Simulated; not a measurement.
Polymorphs of Ta4Br

Method: DFT PBE, scalar-relativistic, plane waves, PAW. Settings: cutoff 420 eV, Γ-centred meshes spaced at most about 0.3 Å⁻¹, and about 0.25 Å⁻¹ or finer for metals (2π included), Gaussian smearing. No spin polarisation.

Formation energies are uncorrected and refer to the elements' standard structures at the same level. The references include crystalline Br.

All energies are static (0 K, no zero-point motion). Only the structures computed here compete, so a lower one can exist. The k mesh leaves some 4 meV/atom of noise in the energy of each metallic cell. These runs have no spin–orbit coupling, which can matter for Ta. A magnetic state wasn't ruled out in cells without spin, among them I4/m, I4/mmm, Immm, Im-3m, Pm-3m at 20.5 Å³/atom and others. The reference form of Br is held partly by dispersion forces, which this level lacks.

Invented guesses were relaxed alike, and ends that match in structure were merged. ΔE counts from the first row. Coordination counts Ta atoms around Br (those within 1.25 times the shortest such distance or 1.15 times the sum of covalent radii; a plus sign parts nearer from farther groups; the shortest distance is added where it is long for a bond). The ends were matched against large subsets of the Crystallography Open Database and the Materials Project, so a missing match doesn't prove that a structure is unreported.

| # | reached from | type and space group | atoms | Å³/atom | coordination | ΔE (meV/atom) | gap on mesh (eV) | in databases |
| --- | --- | --- | --- | --- | --- | --- | --- | --- |
| 1 | CrAu4 type (I4/m) | I4/m (No. 87) | 5 | 18.5 | Br 4+8 | 0 | 0.00 | no match |
| 2 | SnF4 type (I4/mmm) | I4/mmm (No. 139) | 5 | 19.6 | Br 6 | 304 | 0.00 | no match |
| 3 | CrB4 type (Immm) | Immm (No. 71) | 5 | 22.0 | Br 12 | 691 | 0.00 | no match |
| 4 | NiHg4 type (Im-3m) | Im-3m (No. 229) | 5 | 20.8 | Br 8 | 923 | 0.00 | no match |
| 5 | Fe4N type (Pm-3m) | Pm-3m (No. 221) | 5 | 20.5 | Br 6 | 928 | 0.00 | no match |
| 6 | random cell | Pm-3m (No. 221) | 5 | 24.8 | Br 12+8 from 3.5 Å | 1288 | 0.00 | no match |
| 7 | random cell | F-43m (No. 216) | 5 | 55.7 | Br 4 | 1700 | 0.00 | no match |

The lowest: Space group I4/m (No. 87), tetragonal, a = 6.131 Å, c = 4.933 Å. Ta is surrounded by 1 Br at 2.62 Å, 3 Ta at 2.77–2.85 Å, 6 Ta at 3.03–3.15 Å, 2 Br at 3.19 Å and 2 Ta at 3.71 Å; Br has 4 Ta at 2.62 Å and 8 Ta at 3.19 Å. Its energy over the elements is +0.54 eV/atom. The separate elements lie lower, so it is unstable against them. An observed structure of this formula, if there is one, may be missing.

```
CELL_PARAMETERS angstrom
-3.06561 3.06561 2.46654
3.06561 -3.06561 2.46654
3.06561 3.06561 -2.46654
ATOMIC_POSITIONS crystal
Ta 0.61807 0.19287 0.81095
Ta 0.38193 0.80713 0.18905
Ta 0.19287 0.38193 0.57480
Ta 0.80713 0.61807 0.42520
Br 0.00000 0.00000 0.00000
```

The second: Space group I4/mmm (No. 139), tetragonal, a = 5.018 Å, c = 7.779 Å. Around Ta on a site of symmetry 4mm lie 1 Br at 2.46 Å, 5 Ta at 2.87–2.89 Å, 4 Ta at 3.51 Å and 4 Ta at 3.69 Å; Ta on a site of symmetry mmm has 2 Br at 2.51 Å, 4 Ta at 2.89 Å and 8 Ta at 3.51–3.55 Å; around Br lie 6 Ta at 2.46–2.51 Å. Counting Ta atoms around Br, the first has Br 4+8 and the second has Br 6. Cells relaxed within their symmetry can be saddle points.

Space group I4/mmm (No. 139). a = 5.018 Å, b = 5.018 Å, c = 7.779 Å, α = 90.00°, β = 90.00°, γ = 90.00°
```tsv
atom	site	symmetry	x	y	z
Ta	4e	4mm	0.5000	0.5000	0.1842
Ta	4c	mmm.	0.0000	0.5000	0.0000
Br	2a	4/mmm	0.0000	0.0000	0.0000
```

Some candidate types were left out of the draw beforehand, so a known form may be missing.
